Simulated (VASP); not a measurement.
Set up this calculation in VASP 6.6.1, as the native input.

* Task: single point
* Functional: PBEsol
* Potentials or basis: VASP PAW PBE potentials, release 64 (Ti_sv, O)
* Cutoff: 520 eV
* k mesh: 7 × 7 × 6
* Occupations: gaussian, width 0.05 eV
* Spin: no spin polarisation
* Further INCAR settings: ALGO = Normal; EDIFF = 1e-06

The structure of TiO lies in POSCAR:

```
TiO
1.0
    3.0094341500      0.0000000000      0.0000000000
   -1.5047170800      2.6062464300      0.0000000000
    0.0000000000      0.0000000000      2.9370586300
Ti O
1 1
Direct
    0.0000000000      0.0000000000      0.0000000000
    0.6666666667      0.3333333333      0.5000000000
```

The cell comes from a database or a generator and needn't be the stable form of this composition.

One way to write it, as run:

INCAR

```
SYSTEM = TiO
PREC = Accurate
ENCUT = 520
EDIFF = 1E-6
ISMEAR = 0
SIGMA = 0.05
LREAL = .False.
LASPH = .True.
NELM = 80
ALGO = Normal
ISIF = 2
LWAVE = .False.
LCHARG = .False.
GGA = PS
```

KPOINTS

```
Automatic mesh
0
Gamma
  7 7 6
  0 0 0
```

Potentials or basis: VASP PAW PBE potentials, release 64 (Ti_sv, O).

Run with:

```console
$ cat potpaw_PBE.64/Ti_sv/POTCAR potpaw_PBE.64/O/POTCAR > POTCAR
$ mpirun -np 1 vasp_std > vasp.out
```

Results of the run:

| Item | Value |
| --- | --- |
| Pressure | -32.7 GPa |
| Band gap on the k mesh | none (metal or under the smearing width) |

Caveat: the pressure on the cell as given is tens of GPa; the PAW data sets were made with another functional, which shifts forces and pressure a little; semilocal functionals often make such compounds metallic where correlation or magnetic order opens a gap, which also shifts bond lengths.

Run time: 4.1 s on 1 thread of Intel(R) Xeon(R) 6975P-C (Granite Rapids), on a shared host, peak memory 0.13 GiB.
